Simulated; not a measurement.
**Be2C: the cell at several levels of theory**

How does the equilibrium cell of Be2C built on the database structure prototype depend on the functional? It is relaxed with PBE, r2SCAN, PBEsol, LDA and HSE06.

The runs shown are made with an electronic-structure code. PAW datasets, plane waves, zero pressure. No spin polarisation and no zero-point or thermal motion.

### 1 The system as given

It is cubic, Fm-3m (No. 225); conventional cell a = 4.325 Å, 6.74 Å³ an atom. Be has 4 C at 1.87 Å; C has 8 Be at 1.87 Å.

Coordinates:

```
Be C
1.0
     0.00000    2.16226    2.16226
     2.16226    0.00000    2.16226
     2.16226    2.16226    0.00000
Be C
2 1
Direct
  0.75000 0.75000 0.75000
  0.25000 0.25000 0.25000
  0.00000 0.00000 0.00000
```

### 2 Relaxing with PBE

Contents of input.yaml:

```yaml
crystal:
  lattice:
    - [0.0, 2.1622559729, 2.1622559729]
    - [2.1622559729, 0.0, 2.1622559729]
    - [2.1622559729, 2.1622559729, 0.0]
  atoms:
    - { symbol: Be, position: [0.75, 0.75, 0.75] }
    - { symbol: Be, position: [0.25, 0.25, 0.25] }
    - { symbol: C, position: [0.0, 0.0, 0.0] }
kpoints:
  mp_grid: { grid: [10, 10, 10] }
hamiltonian:
  xc: pbe
scf:
  occupations: { method: fermi_dirac, width: 0.02 }
relax:
  f_tol: 0.005
  cell: {}
```

Launch:

```
$ dft run input.yaml --threads 2 --pin off --max-ram 29491MiB --backend cpu --events-out ev --progress --plain --runs-dir out
```

The runs that follow: r2SCAN: cell and atoms; Relaxing with PBEsol; LDA: cell and atoms; Relaxation with HSE06.

Q: Predict the outcome of this session. Wanted: for each run, a; volume; space group; SCF geometries.

The runs gave:

| level | a (Å) | volume (Å³/atom) | space group | SCF geometries |
| --- | --- | --- | --- | --- |
| PBE | 4.328 | 6.758 | Fm-3m | 4 |
| r2SCAN | 4.321 | 6.723 | Fm-3m | 4 |
| PBEsol | 4.311 | 6.675 | Fm-3m | 4 |
| LDA | 4.268 | 6.480 | Fm-3m | 7 |
| HSE06 | 4.306 | 6.653 | Fm-3m | 4 |

The first relaxation changed the volume by +0.3 % from the start. The volume runs from LDA (least) to PBE (most), a spread of 4.3 %, or 1.4 % in length if all axes shared it alike. A measured a is 4.339 Å (a printed reference work, data compilation); the misses are PBE -0.2 %, r2SCAN -0.4 %, PBEsol -0.7 %, LDA -1.6 %, HSE06 -0.8 %. The calculation is for a static lattice, without the thermal expansion and zero-point motion that a measured cell holds. The meshes differ: PBE 10×10×10, r2SCAN 10×10×10, PBEsol 10×10×10, LDA 10×10×10, HSE06 6×6×6.

**Sources of the measured values.**

From a printed reference work, data compilation, for a bulk crystal of Be2C: lattice constant a 4.339 Å.

Wall time of the runs with 3 atoms in the input: PBE relaxation, 1.5 s on 2 threads; PBEsol relaxation, 1.5 s on 2 threads; LDA relaxation, 2.4 s on 2 threads; r2SCAN relaxation, 2.7 s on 2 threads; HSE06 relaxation, 18 s on one NVIDIA H100 GPU, with 2 threads. They ran on 2 threads of AMD EPYC 7R13 (Zen 3), plus one NVIDIA H100 GPU for one of the runs. The times give a sense of scale, and aren't a controlled comparison. The hosts were shared, so the times are rough. The program was a development build.
